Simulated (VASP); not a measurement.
Here is a VASP 6.6.1 calculation.

INCAR

```
  PREC = Accurate
  ENCUT = 520
  EDIFF = 1E-6
  ISMEAR = -1
  SIGMA = 0.1
  LREAL = F
  LASPH = T
  NELM = 60
  ALGO = Normal
  ISIF = 2
  LWAVE = F
  LCHARG = F
  GGA = RE
  NBANDS = 28
```

File KPOINTS:

```
Automatic mesh
0
Gamma
  16 16 5
```

File POSCAR:

```
Ni
1.0
    2.5660709299      0.0000000000      0.0000000000
   -1.2830354650      2.2222826132      0.0000000000
    0.0000000000      0.0000000000      8.4075126717
Ni
4
Direct
    0.0000000000      0.0000000000      0.0000000000
    0.0000000000      0.0000000000      0.5000000000
    0.3333333333      0.6666666667      0.2500000000
    0.6666666667      0.3333333333      0.7500000000
```

Potentials or basis: VASP PAW PBE potentials, release 64 (Ni).

The run is started by

```sh
$ cat potpaw_PBE.64/Ni/POTCAR > POTCAR
$ mpirun -np 1 vasp_std > vasp.out
```

Predict the band gap on the k mesh.

none (metal or under the smearing width).

Estimate the pressure.

-11.4 GPa.

Stress tensor (GPa, compression positive):
```
-11.38   0.00   0.00
  0.00 -11.38   0.00
  0.00   0.00 -11.46
```

Caveat: the PAW data sets were made with another functional, which shifts forces and pressure a little; the run has no spin polarisation. Spin polarisation is off, so any magnetic state and its effect on volume and gap are missing.

Run time: the revPBE single point behind this (4 atoms in its input) took 2 min (wall time) on one MPI rank of Intel Xeon Platinum 8488C (Sapphire Rapids). The host was shared with other jobs.
